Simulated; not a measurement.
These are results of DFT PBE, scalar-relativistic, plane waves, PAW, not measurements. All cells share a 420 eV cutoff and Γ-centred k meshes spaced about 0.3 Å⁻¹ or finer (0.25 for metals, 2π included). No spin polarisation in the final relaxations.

These are static total energies at zero pressure. All come from trial cells, and lower structures may exist.

Question: These unrelaxed guesses for SiGe₇ are each relaxed within their symmetry. Order them by the energy at which they end, lowest first.
A.

```
Si Ge
1.0
     7.96000    0.00000    0.00000
    -3.98000    6.89356    0.00000
     0.00000    0.00000    6.57000
Si Ge
2 14
Direct
  0.33333 0.66667 0.50000
  0.66667 0.33333 0.00000
  0.66667 0.83333 0.37500
  0.16667 0.33333 0.37500
  0.16667 0.83333 0.37500
  0.66667 0.33333 0.37500
  0.83333 0.66667 0.50000
  0.83333 0.16667 0.50000
  0.33333 0.16667 0.50000
  0.33333 0.66667 0.87500
  0.66667 0.83333 0.00000
  0.16667 0.33333 0.00000
  0.16667 0.83333 0.00000
  0.83333 0.66667 0.87500
  0.83333 0.16667 0.87500
  0.33333 0.16667 0.87500
```

B.

```
Si Ge
1.0
     3.98000    0.00000    0.00000
     0.00000    3.98000    0.00000
     0.00000    0.00000   11.26000
Si Ge
1 7
Direct
  0.00000 0.00000 0.00000
  0.00000 0.50000 0.87500
  0.50000 0.50000 0.75000
  0.50000 0.00000 0.62500
  0.00000 0.00000 0.50000
  0.50000 0.00000 0.12500
  0.50000 0.50000 0.25000
  0.00000 0.50000 0.37500
```

Answer: B (ends in P-4m2, 0 meV/atom), A (ends in P6_3mc, 15 meV/atom).

With atoms moved at random, P-4m2 came back. Without a clear test, and held by symmetry: P6_3mc. Some types were kept out of the candidates beforehand, so the set may lack a known form.

Time and hardware: 4 of the runs behind this (PBE cell relaxation; inputs of 8 to 16 atoms) needed 41 s to 8 min of wall time each, on one thread of Intel Xeon Platinum 8259CL (Skylake/Cascade Lake). Launch command: `dft run input.yaml --threads 1 --pin off --max-ram 2560MiB --backend cpu --events-out ev --progress --plain --runs-dir out`. The hosts were shared with other jobs. The program was a development build.
